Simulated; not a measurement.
Method: DFT PBE, scalar-relativistic, plane waves, PAW. Settings: cutoff 420 eV, Γ-centred meshes spaced at most about 0.3 Å⁻¹, and about 0.25 Å⁻¹ or finer for metals (2π included), Gaussian smearing. No spin polarisation in the final relaxations.

These are static total energies at zero pressure. All come from trial cells, and lower structures may exist.

Question: These unrelaxed guesses for Ti2WN3 are each relaxed within their symmetry. Order them by the energy at which they end, lowest first.
A.

```
Ti W N
1.0
     3.11248    0.00000    0.00000
    -1.55624    2.69549    0.00000
     0.00000    0.00000    9.14360
Ti W N
2 1 3
Direct
  0.33333 0.66667 0.83333
  0.33333 0.66667 0.16667
  0.33333 0.66667 0.50000
  0.00000 0.00000 0.66667
  0.00000 0.00000 0.00000
  0.00000 0.00000 0.33333
```

B.

```
Ti W N
1.0
     3.30688    0.00000    0.00000
    -1.65344    2.86384    0.00000
     0.00000    0.00000    8.10017
Ti W N
2 1 3
Direct
  0.33333 0.66667 0.66667
  0.66667 0.33333 0.33333
  0.00000 0.00000 0.00000
  0.66667 0.33333 0.83333
  0.33333 0.66667 0.16667
  0.00000 0.00000 0.50000
```

C.

```
Ti W N
1.0
     2.69549    1.55624    3.04787
    -2.69549    1.55624    3.04787
     0.00000   -3.11248    3.04787
Ti W N
2 1 3
Direct
  0.16667 0.16667 0.16667
  0.83333 0.83333 0.83333
  0.50000 0.50000 0.50000
  0.00000 0.66667 0.33333
  0.66667 0.33333 0.00000
  0.33333 0.00000 0.66667
```

Answer: C (ends in R32, 0 meV/atom), A (ends in P-6m2, 27 meV/atom), B (ends in P-3m1, 46 meV/atom).

These runs have no spin–orbit coupling, which can matter for W. With atoms moved at random, R32 and P-6m2 came back. Other cells relaxed within their symmetry can be saddle points. Some structure types and database cells were kept out of the candidates from the start, so a known form may be missing.

Run times: 3 of the runs behind this (PBE cell relaxation; inputs of 6 atoms) needed 59 s to 3.2 min of wall time each, on one thread of Arm Neoverse V1. Launch command: `dft run input.yaml --threads 1 --pin off --max-ram 2560MiB --backend cpu --events-out ev --progress --plain --runs-dir out`. The hosts were shared with other jobs. The program was a development build.
